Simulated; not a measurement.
These are results of an electronic-structure code, DFT PBE, scalar-relativistic, plane waves, PAW, and for the lanthanide a 4f-in-core norm-conserving potential, not measurements. All cells share a 690 eV cutoff and Γ-centred k meshes spaced at most about 0.3 Å⁻¹ (about 0.25 or finer for metals, 2π included). No spin polarisation in the final relaxations.

Temperature and zero-point effects are left out. All come from trial cells, and lower structures may exist.

Question: Order these relaxed structures of TmZn by energy, lowest first, with the energy over the lowest of them.
A.

Space group P6_3/mmc (No. 194). a = 3.518 Å, b = 3.518 Å, c = 8.826 Å, α = 90.00°, β = 90.00°, γ = 120.00°
```json
{"atom": "Tm", "site": "2c", "symmetry": "-6m2", "x": "0.3333", "y": "0.6667", "z": "0.2500"}
{"atom": "Zn", "site": "2a", "symmetry": "-3m.", "x": "0.0000", "y": "0.0000", "z": "0.0000"}
```

B.

Space group Pm-3m (No. 221). a = 3.510 Å, b = 3.510 Å, c = 3.510 Å, α = 90.00°, β = 90.00°, γ = 90.00°
| atom | site | symmetry | x | y | z |
| --- | --- | --- | --- | --- | --- |
| Tm | 1b | m-3m | 0.5000 | 0.5000 | 0.5000 |
| Zn | 1a | m-3m | 0.0000 | 0.0000 | 0.0000 |

C.

Space group Fm-3m (No. 225). a = 5.820 Å, b = 5.820 Å, c = 5.820 Å, α = 90.00°, β = 90.00°, γ = 90.00°
```tsv
atom	site	symmetry	x	y	z
Tm	4a	m-3m	0.0000	0.0000	0.0000
Zn	4b	m-3m	0.5000	0.0000	0.0000
```

Answer: B (0 meV/atom), A (209 meV/atom), C (321 meV/atom). Forms: B caesium chloride type, Pm-3m; A P6_3/mmc; C rock salt type, Fm-3m. Counting all near atoms (those within 1.25 times the shortest distance at each site; a plus sign parts nearer from farther groups): B has Tm 8+6, Zn 8+6; A has Tm 6+6, Zn 6+6; C has Tm 6, Zn 6.

Cells relaxed within their symmetry can be saddle points. The part of the Crystallography Open Database at hand lists TmZn in space group No. 221; sharing a group (Pm-3m) doesn't make a cell the listed structure. Some structure types and database cells were kept out of the candidates from the start, so a known form may be missing.

The lanthanide is trivalent by construction, without f bands, f moments or other valences.

Run times: 3 of the runs behind this (PBE cell relaxation; inputs of 2 to 4 atoms) took 98 s to 16 min of wall time each, on one thread of Intel Xeon at 2.5 GHz (Skylake/Cascade Lake). Launch command: `dft run input.yaml --threads 1 --pin off --max-ram 2560MiB --backend cpu --events-out ev --progress --plain --runs-dir out`. The hosts were shared, so the times are rough. The program was a development build.
